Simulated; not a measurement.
## Relaxation: Ca₃TlN

Launch command:

```bash
dft run input.yaml --threads 2 --pin off --max-ram 3584MiB --backend cpu --events-out ev --progress --plain --runs-dir out
```

The input file (plane waves):

```yaml
crystal:
  lattice:
    - [4.952182, 0.0, 0.0]
    - [0.0, 4.952182, 0.0]
    - [0.0, 0.0, 4.952182]
  atoms:
    - { symbol: "N", position: [0.0, 0.0, 0.0] }
    - { symbol: Tl, position: [0.5, 0.5, 0.5] }
    - { symbol: Ca, position: [0.0, 0.5, 0.5] }
    - { symbol: Ca, position: [0.5, 0.0, 0.5] }
    - { symbol: Ca, position: [0.5, 0.5, 0.0] }
  symmetry: { tolerance: 0.0003 }
kpoints:
  mp_grid: { grid: [7, 7, 7], shift: [0, 0, 0] }
magnetization:
  spin_polarized: false
scf:
  occupations: { method: gaussian, width: 0.051 }
  lower_state_search: "off"
hamiltonian:
  pseudopotentials: { kind: paw }
  xc: pbe
basis:
  ecutwfc: 420
  fft_grid_basis: typed
relax:
  max_steps: 80
  cell: { p_target: 0.0 }
  f_tol: 0.03
output:
  forces: true
  stress: true
  eigenvalues: true
  bader: true
  populations: true
  elf: true
  write_potential: true
  volumetric_format: npy
  dos:
    e_range: [-12, 8]
    de: 0.05
    projected: { site_lists: { Ca: [Ca], "N": ["N"], Tl: [Tl] } }
  write_density: true
checkpoint:
  read: saved_state
```

Origin of the cell: a known structure type with other elements, at an estimated volume, so it need not be a known compound.

The saved state is a converged single point of the same cell.

Steps («new basis» is an SCF on plane waves selected anew at the same cell):

```
step  ΔF (meV/atom)  max force component (eV/Å)  P (GPa)  volume (Å³)  SCF iterations   step was
   1            0.0                       0.000    25.83       121.45               6   accepted
   2         -444.2                       0.000    13.63       140.09               8   accepted
   3         -681.7                       0.000     5.81       160.55               8   accepted
   4         -760.8                       0.000     1.14       180.00               9   accepted
   5         -764.6                       0.000     0.10       185.47               6   accepted
   6         -764.6                       0.000     0.00       185.99               6   accepted
   7         -804.2                       0.000     1.23       185.99              10  new basis
   8         -810.4                       0.000     0.34       193.06               7   accepted
   9         -810.8                       0.000     0.01       196.03               6   accepted
  10         -811.6                       0.000     0.01       196.03               7  new basis
```

Before:

Space group Pm-3m (No. 221); the run's cell has a = 4.952 Å, b = 4.952 Å, c = 4.952 Å, α = 90.00°, β = 90.00°, γ = 90.00°. Shortest distances: Ca–Tl 2.48 Å, Ca–N 3.50 Å, Ca–Ca 3.50 Å.

The relaxed structure.

Space group Pm-3m (No. 221); the run's cell has a = 5.809 Å, b = 5.809 Å, c = 5.809 Å, α = 90.00°, β = 90.00°, γ = 90.00°. Shortest distances: Ca–Tl 2.90 Å.

```xyz
5
Lattice="5.8091 0.0000 0.0000 0.0000 5.8091 0.0000 0.0000 0.0000 5.8091" Properties=species:S:1:pos:R:3 pbc="T T T"
N     0.0000    0.0000    0.0000
Tl    2.9045    2.9045    2.9045
Ca    0.0000    2.9045    2.9045
Ca    2.9045    0.0000    2.9045
Ca    2.9045    2.9045    0.0000
```

| Quantity | Value |
| --- | --- |
| Free energy lowered by | 811.6 meV/atom |
| Volume change | 61.41 % |
| Final pressure | 0.01 GPa |
| Relaxation steps listed | 10 |
| Gap on the mesh | none (metal) |

Caveats: no spin, though holes on the anions or broken bonds may carry moments; no spin-orbit coupling, though heavy elements are present; the relaxation held the start's symmetry, so the end may be a saddle point.

It ran for 28 s on 2 threads of Intel(R) Xeon(R) 6975P-C (Granite Rapids), on a shared host, peak memory 0.56 GiB, from a saved density.
